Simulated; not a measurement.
Computed with an electronic-structure code, DFT PBE, scalar-relativistic, plane waves, PAW. All cells share a 420 eV cutoff and Γ-centred k meshes spaced at most about 0.3 Å⁻¹ (about 0.25 or finer for metals, 2π included). No spin polarisation.

Temperature and zero-point effects are left out.

Compare these two cells of LuTi₃F, each relaxed at this level.

1.

```yaml
crystal:
  lattice:
    - [5.43117, 0.00000, 0.00000]
    - [-2.71559, 4.70353, 0.00000]
    - [0.00000, 0.00000, 4.17733]
  atoms:
    - { symbol: Lu, position: [0.00000, 0.00000, 0.00000] }
    - { symbol: Ti, position: [0.50000, 0.00000, 0.50000] }
    - { symbol: Ti, position: [0.00000, 0.50000, 0.50000] }
    - { symbol: Ti, position: [0.50000, 0.50000, 0.50000] }
    - { symbol: F, position: [0.00000, 0.00000, 0.50000] }
```

2.

```yaml
crystal:
  lattice:
    - [4.40207, 0.00000, 0.00000]
    - [0.00000, 4.40207, 0.00000]
    - [0.00000, 0.00000, 4.40207]
  atoms:
    - { symbol: Lu, position: [0.50000, 0.50000, 0.50000] }
    - { symbol: Ti, position: [0.50000, 0.00000, 0.00000] }
    - { symbol: Ti, position: [0.00000, 0.50000, 0.00000] }
    - { symbol: Ti, position: [0.00000, 0.00000, 0.50000] }
    - { symbol: F, position: [0.00000, 0.00000, 0.00000] }
```

Task: Which is lower in energy, and by how much?

Result: Cell 2 is lower, by 0.66 eV/atom. Cell 1 has space group P6/mmm (No. 191), 21.3 Å³/atom and no gap on its mesh; cell 2 has the antiperovskite type, space group Pm-3m (No. 221), 17.1 Å³/atom and no gap. Counting Lu or Ti atoms around F (for each partner element, those within 1.25 times its shortest distance or 1.15 times the sum of covalent radii, where it is the nearest in units of that sum or under 1.3; a plus sign parts groups by distance over the sum of covalent radii), cell 1 has F 2+6 and cell 2 has F 6. The denser one is the lower, and pressure would at first widen the difference. In cell 1, Lu has 2 F at 2.09 Å and 12 Ti at 3.43 Å; Ti has 4 Ti at 2.72 Å, 2 F at 2.72 Å and 4 Lu at 3.43 Å; around F lie 2 Lu at 2.09 Å and 6 Ti at 2.72 Å. In cell 2, Lu is surrounded by 12 Ti at 3.11 Å; Ti is surrounded by 2 F at 2.20 Å, 4 Lu at 3.11 Å and 8 Ti at 3.11 Å; F has 6 Ti at 2.20 Å. Both come from invented guesses.

Cells relaxed within their symmetry can be saddle points.
